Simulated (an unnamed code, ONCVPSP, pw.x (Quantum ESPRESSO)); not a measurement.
Equation-of-state test of one ONCV potential (W (Z = 74))

tungsten, optimised norm-conserving Vanderbilt (ONCV), made with ONCVPSP 4.0.1.1 (patched build) (PBEsol, scalar-relativistic). Core [Kr] 4d10 4f14, reference 5s2 5p6 5d4.5 6s1.5. Waves: 5s+6s: rc 1.55 bohr, ncon 3, nbas 7, qcut 6.6 1/bohr, 2 projectors; 5p: rc 1.50 bohr, ncon 3, nbas 6, qcut 7.8 1/bohr, 2 projectors, debl 1.4 Ha; 5d: rc 2.80 bohr, ncon 4, nbas 8, qcut 5.1 1/bohr, 2 projectors, debl 3 Ha. Local part: polynomial inside 1.15 bohr (lpopt 4, dvloc0 0 Ha). Core correction: none.

In the p channel the program set the typed energies aside and used -1.554, 0.250 Ha.

Atomic tests: cutoffs needed: 23 Ha and 27 Ha (the cutoffs (Ha) at which the residual kinetic energy of the hardest occupied pseudo-wave falls to 1 and 0.1 mHa per electron); ghost test: no bound ghost flagged; GHOST(+) flagged for s at 193.2 eV; largest excitation error: +40 meV (all-electron minus pseudo) for 5s2 5p6 5d3 6s2, out of 4 test configurations.

Crystal test: fcc W in pw.x 7.5, no spin, 14³ k-points, Fermi–Dirac smearing 0.01 Ry, cutoffs 65/260 Ry. The reference is all-electron LAPW (unnamed code) with the same functional, mesh and smearing; V0 and B0 come from Birch–Murnaghan fits to the pressures at five volumes. Errors are pseudo minus all-electron; Δ is the rms difference of the E(V) curves that follow from these fits, minima aligned, over ±6 % about the mean V0. Mesh and smearing are coarse, so the numbers serve the comparison and aren't converged zero-temperature values; the lattice is a test structure that the element need not adopt.

All-electron: a0 = 4.000 Å (V0 = 16.00 Å³/atom), B0 = 298.8 GPa.

Problem. How far does the potential miss the all-electron equation of state?

Solution. mean pressure error (GPa): -2.63; a0 (Å): 3.988; a0 error (%): -0.29; B0 error (%): -1.3; Δ (meV/atom): 9.3. The largest radius (2.80 bohr) exceeds half the bond length (2.67 bohr), so the spheres overlap, which is one possible source of error among others.

| V (Å³/atom) | P all-electron (GPa) | P pseudo (GPa) |
| --- | --- | --- |
| 15.195 | 17.15 | 13.76 |
| 15.595 | 8.12 | 5.17 |
| 15.995 | 0.14 | -2.42 |
| 16.395 | -6.90 | -9.14 |
| 16.795 | -13.11 | -15.08 |

Problem. At the middle volume, how do free energy and pressure move when the wave cutoff is lowered (ecutrho kept at four times it)?

Solution.

| cutoff (Ry) | shift of F (meV/atom) | shift of P (GPa) |
| --- | --- | --- |
| 29 | +2298.7 | -47.52 |
| 39 | +580.2 | -25.17 |
| 52 | +35.2 | -3.38 |

The run at the middle volume (104 k-points, 7 iterations) took about 32 s on one core of a shared host (Neoverse-N1, 64 threads, 124 GiB, load 58).
